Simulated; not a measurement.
# Is this ScCl3 structure stable?

It was reached by relaxing an invented guess, and it needn't be the stable form of this composition.

Theory: DFT PBE, scalar-relativistic, plane waves, PAW. Settings of the last relaxation (12-atom cell): 420 eV, 3×3×6 k points, Gaussian smearing of 0.02 eV, no spin polarisation.

```cif
data_structure
_symmetry_space_group_name_H-M 'P6/mmm'
_symmetry_Int_Tables_number 191
_cell_length_a 9.5849
_cell_length_b 9.5849
_cell_length_c 4.9908
_cell_angle_alpha 90.000
_cell_angle_beta 90.000
_cell_angle_gamma 120.000
_cell_volume 397.08
loop_
_atom_site_label
_atom_site_type_symbol
_atom_site_symmetry_multiplicity
_atom_site_Wyckoff_symbol
_atom_site_fract_x
_atom_site_fract_y
_atom_site_fract_z
_atom_site_occupancy
Sc1 Sc 3 f 0.50000 0.00000 0.00000 1
Cl1 Cl 3 g 0.50000 0.00000 0.50000 1
Cl2 Cl 6 l 0.58591 0.79296 0.00000 1
```

Formation energies are uncorrected and refer to the elements' standard structures at the same level (Cl₂ as a molecule).

Task: These tests were run: energy against the elements; phonons on a 1×1×2 q mesh; elastic tensor. What do they show?

Result:

```csv
test,result
energy against the elements,−2.082 eV/atom
phonons on a 1×1×2 q mesh,imaginary modes down to 44i cm⁻¹
elastic tensor,least eigenvalue 11 GPa
```

It fails one test: phonons on a 1×1×2 q mesh. So it isn't even a local minimum.

The run for the phonons used a 3×3×6 k mesh. The run for the elastic tensor used a 3×3×6 k mesh.

Wall time of the runs, where recorded: PBE single point (12 atoms), 3.8 s; PBE cell relaxation (12 atoms), 14 s; PBE elastic-constant run (12 atoms), 3.5 min; PBE phonon run, 9.5 min. They ran on 4 threads of Arm Neoverse V1. The times give a sense of scale, and aren't a controlled comparison. The hosts were shared with other jobs. The program was a development build.
